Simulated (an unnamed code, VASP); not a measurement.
**One calculation of Li2O, two programs**

```xyz
3
Lattice="0.0000 2.2864 2.2864 2.2864 0.0000 2.2864 2.2864 2.2864 0.0000" Properties=species:S:1:pos:R:3 pbc="T T T"
O     0.0000    0.0000    0.0000
Li    1.1432    1.1432    1.1432
Li    3.4296    3.4296    3.4296
```

The cell was built by a generator and needn't be a form met in nature.

Alike in both runs: task single point; functional PBE; k mesh 10 × 10 × 10; occupations fermi-dirac, width 0.02 eV; no spin polarisation.

|  | VASP | unnamed code |
| --- | --- | --- |
| version | VASP 6.6.1 | unnamed code |
| potentials or method | VASP PAW PBE potentials, release 64 (O, Li_sv) | plane waves, PAW |
| plane-wave cutoff (eV) | 520 | 420 |
| valence electrons in the cell | 12 | 12 |

|  | VASP | unnamed code | unnamed code less VASP |
| --- | --- | --- | --- |
| gap on the k mesh at the Fermi level (eV) | 5.03 | 5.05 | +0.019 |

 A k mesh can miss the band edges.

Time and hardware:

- unnamed code: 0.65 s of wall time on 2 threads (processor not recorded), started by `dft run input.yaml --threads 2 --pin off --max-ram 2211MiB --backend cpu --events-out ev --progress --plain --runs-dir out`.

Each time is that of a single run on a shared host, so it is rough. A run may also have computed things that aren't shown. The unnamed code was a development build. These times show the scale of the cost.
